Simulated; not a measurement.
# Relativistic treatment of SbAs

```
As Sb
1.0
     0.00000    3.27498    3.27498
     3.27498    0.00000    3.27498
     3.27498    3.27498    0.00000
As Sb
1 1
Direct
  0.00000 0.00000 0.00000
  0.25000 0.25000 0.25000
```

Atom numbers follow the list: As1, Sb2.

The cell was built from the zincblende type and relaxed in the same program, and has space group F-43m; it needn't be a known or the stable phase.

One fixed cell is solved with PBE by LAPW (all electrons) under different relativistic treatments. Pressure is positive in compression.

The runs use a Γ-centred 9×9×9 k mesh, Fermi–Dirac smearing of 0.05 eV, basis error target 0.25 meV/atom, no spin polarisation.

```tsv
setting	P (GPa)	lowest level at Γ above −25 eV, from the valence-band top or, without a gap, the Fermi level (eV)
scalar-relativistic	0.03	-12.50
non-relativistic	0.41	-12.18
with spin–orbit coupling	0.09	-12.49
```

Timing: 3 timed runs behind this (inputs of 2 atoms) took 26 s to 2.2 min of wall time each, on one thread (processor not recorded). The program was a development build.
